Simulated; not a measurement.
**O started in the widest void in cubic perovskite KTaO3, 41 atoms, charge 0**

All numbers come from an electronic-structure code (PAW, plane waves, no spin–orbit coupling) at the single k point (¼, ¼, ¼) without its symmetry partners. The atoms were relaxed with PBEsol in a fixed cell; other functionals are single points on those atoms unless said otherwise. The valence top and gap of the host come from its small cell on a dense mesh, with the band extrema sought between the mesh points, lined up by the mean potential, PBEsol gap 2.13 eV, HSE06 gap 3.59 eV.

Cell: a = 7.971 Å, b = 7.971 Å, c = 7.971 Å, α = 90.00°, β = 90.00°, γ = 90.00°.

Nearest atoms after relaxation, from the placed atom (for vacancies from the middle of the vacant sites): O at 1.44 Å, Ta at 2.15 Å, Ta at 2.16 Å, K at 2.49 Å, O at 2.49 Å, K at 2.49 Å, O at 2.51 Å, O at 2.87 Å.

Chemical potentials μ are those of reference phases of the elements at zero temperature by the same functional (the usual solids, diamond for C, grey Sn, and the molecules H2, N2, O2, F2, Cl2, Br2 and S8).

```
functional  E(defect) − E(host) − Σ nμ + q·E_VBM (eV)  monopole (eV)  alignment (eV)  formation energy at E_F = VBM (eV)  moment (μB)                         wall time, shared host
    PBEsol                                       1.82           0.00            0.00                                1.82  0 (no spin)  46 s on 7 threads of Neoverse-V2 (relaxation)
```

Problem. Estimate the formation energy and moment that HSE06 gives on these atoms.

Solution. 2.28 eV at E_F = VBM, moment 0 (no spin).

HSE06 one-electron levels near the gap (the ten most localised at most), from the host's valence top:

| level (eV) | spin | filling | atoms sharing it | element of the atom with most weight |
| --- | --- | --- | --- | --- |
| -0.30 | both | 2.00 | 2.9 | O |
| -0.22 | both | 2.00 | 9.4 | O |
| -0.10 | both | 2.00 | 15.7 | spread |
| -0.06 | both | 2.00 | 16.9 | spread |
| -0.03 | both | 2.00 | 18.8 | spread |
| 0.21 | both | 2.00 | 6.0 | O |

All elements are taken at their own reference at once; growth conditions shift these energies, within the limits that competing phases set.

The ideal cubic host may itself distort, and that gain is in these energies.

One k point and a cell of this size can leave errors of several tenths of an eV in such numbers.
